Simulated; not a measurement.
**BeS: a single-point run**

The task is a single-point run on BeS. The structure is shown as the input types it.

Method: DFT, PBE, all-electron LAPW, scalar-relativistic.

## Step 1: The system as given

It takes space group F-43m (No. 216, cubic). Conventional cell: a = 4.502 Å, b = 4.502 Å, c = 4.502 Å, α = 90.00°, β = 90.00°, γ = 90.00°. Be (site symmetry -43m) has 4 S at 1.95 Å as nearest neighbours. S (site symmetry -43m) is surrounded by 4 Be at 1.95 Å.

Structure file:

```cif
data_structure
_symmetry_space_group_name_H-M 'F-43m'
_symmetry_Int_Tables_number 216
_cell_length_a 4.5023
_cell_length_b 4.5023
_cell_length_c 4.5023
_cell_angle_alpha 90.000
_cell_angle_beta 90.000
_cell_angle_gamma 90.000
_cell_volume 91.27
loop_
_atom_site_label
_atom_site_type_symbol
_atom_site_symmetry_multiplicity
_atom_site_Wyckoff_symbol
_atom_site_fract_x
_atom_site_fract_y
_atom_site_fract_z
_atom_site_occupancy
Be1 Be 4 a 0.00000 0.00000 0.00000 1
S1 S 4 d 0.25000 0.25000 0.75000 1
```

## Step 2: The calculation

Contents of input.yaml:

```yaml
crystal:
  lattice:
    - [0.0, 2.2511705843, 2.2511705843]
    - [2.2511705843, 0.0, 2.2511705843]
    - [2.2511705843, 2.2511705843, 0.0]
  atoms:
    - { symbol: Be, position: [0.0, 0.0, 0.0] }
    - { symbol: S, position: [0.25, 0.25, 0.25] }
kpoints:
  mp_grid: { grid: [10, 10, 10] }
  band_path:
    path:
      - [0.0, 0.0, 0.0]
      - [-0.5, -0.5, 0.0]
      - [-0.375, -0.375, 0.25]
      - [-0.375, 0.0, 0.375]
      - [0.0, 0.0, 0.0]
      - [0.0, 0.0, 0.5]
      - [-0.5, -0.25, 0.25]
      - [-0.5, -0.5, 0.0]
    npoints: 6
scf:
  occupations: { method: methfessel_paxton, width: 1.0 }
  max_iter: 50
hamiltonian:
  xc: pbe
  pseudopotentials: { kind: all_electron, lapw: { basis_error: 0.001 } }
output:
  forces: true
  stress: true
  eigenvalues: true
  populations: true
```

Command:

```console
> dft run input.yaml --threads 1 --pin off --max-ram 2048MiB --backend cpu --events-out ev --progress --plain --runs-dir out
```

**Question.** How will this run end, and is anything wrong with its input?

The run converged and reported no error. It gives a pressure of 35 GPa, which is large; a structure far from rest gives such values too, whatever the setting.

Look at the input: scf.occupations.method is methfessel_paxton; scf.occupations.width is 1.0. The width is far wider than usual, so occupations near the Fermi level are blurred and the entropy term grows.

To check: set scf.occupations.method to fermi_dirac and scf.occupations.width to 0.03.

Cost: of two timed runs behind this (inputs of 2 atoms), the shorter took 4.4 s of wall time and the longer 4.8 s, on one thread of Intel Xeon Platinum 8488C (Sapphire Rapids). The hosts were shared, so the times are rough. The program was a development build.
